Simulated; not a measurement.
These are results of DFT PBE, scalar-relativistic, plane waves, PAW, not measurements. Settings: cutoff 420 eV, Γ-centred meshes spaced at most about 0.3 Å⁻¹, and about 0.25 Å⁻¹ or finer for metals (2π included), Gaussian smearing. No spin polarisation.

Temperature and zero-point effects are left out.

Task: Which of these relaxed structures of Be4Os is the lowest in energy?
A.

```xyz
5
Lattice="-2.5111 2.5111 1.8389 2.5111 -2.5111 1.8389 2.5111 2.5111 -1.8389" Properties=species:S:1:pos:R:3 pbc="T T T"
Be    2.5111    0.9940    0.0000
Be    0.9940    2.5111    0.0000
Be    1.5171    0.0000    1.8389
Be    0.0000    1.5171    1.8389
Os    0.0000    0.0000    0.0000
```

B.

```xyz
5
Lattice="-2.7824 2.7824 1.5463 2.7824 -2.7824 1.5463 2.7824 2.7824 -1.5463" Properties=species:S:1:pos:R:3 pbc="T T T"
Be    2.1702    1.1392    0.0000
Be    1.1392    3.3947    0.0000
Be    1.6432   -0.6123    1.5463
Be    0.6123    1.6432    1.5463
Os    0.0000    0.0000    0.0000
```

C.

```xyz
5
Lattice="-2.8277 2.8277 1.7939 2.8277 -2.8277 1.7939 2.8277 2.8277 -1.7939" Properties=species:S:1:pos:R:3 pbc="T T T"
Be    1.1134    1.1134    0.0000
Be    1.7144    1.7144    1.7939
Be    1.7144   -1.7144    1.7939
Be   -1.7144    1.7144    1.7939
Os    0.0000    0.0000    1.7939
```

Result: B. The next of these, A, lies 163 meV/atom higher. Forms: B I4/m; A I4/mmm; C I4/mmm. Counting all near atoms (those within 1.25 times the shortest distance at each site; a plus sign parts nearer from farther groups): B has Be 12, Os 12; A has Be 9, Os 8+8; C has Be 2+5, Os 12. Origin: A and C, invented; B, invented, then shaken at random and relaxed again. Shaken at random and relaxed again, A falls into B, 163 meV/atom lower, so it is a saddle point or a shallow minimum.

Spin–orbit coupling, which can matter for Os, is left out. Cells without such a test can be saddle points. Some types were kept out of the candidates beforehand, so the set may lack a known form.
